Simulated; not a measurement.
Mo₂C at a changed volume: 97Mo nuclear quadrupole resonance

Cell: a structure deposited in the COD, relaxed with PBE at fixed cell and then changed (volume scaled by 0.94, ions relaxed).

Space group Pbcn (No. 60); a = 4.6383, b = 5.9020, c = 5.1036 Å.

```csv
site,Wyckoff,site symmetry,x,y,z
Mo,8d,1,0.2426,0.1217,0.0789
C,4c,.2.,0.0000,0.3781,0.2500
```

One atom of each set is listed.

Computed with an electronic-structure code: DFT, PBE, plane waves and PAW, scalar-relativistic, 420 eV cutoff, Γ-centred 9×7×9 k-points, Fermi–Dirac smearing 0.05 eV.

97Mo: I = 5/2, Q = 255.0 mb (year-2017 value). Static lattice, zero field.

**Question.** The simulated lines lie at 8.19, 11.7 MHz. What are |C_Q|, η and |V_zz| at Mo?

**Answer.** For I = 5/2 and η = 0 the lines are 3|C_Q|/20 and twice that; η pulls their ratio below 2. Here |C_Q| = 41.4 MHz, η = 0.58 and |V_zz| = 6.72 × 10²¹ V/m². The calculation gives V_zz negative; the lines don't show the sign. The site has 3 C at 2.06–2.08 Å.

With no gap above 0.1 eV, as in a metal, the gradients can converge slowly in k. Without spin–orbit coupling (the program notes it for Mo) the gradients can shift by some per cent, and by up to a factor of two, as the program warns. At this changed cell the PBE pressure is 25 GPa.

The relaxation (4 steps) took 27 s of wall time (1.7 min of CPU time) and 1.3 GiB at its peak, on 4 threads of Intel Xeon 6975P-C (Granite Rapids) (x86_64; 16 cores open to the job, memory cap 8.0 GiB, no GPU), a shared host with a load of 0.1 a core.
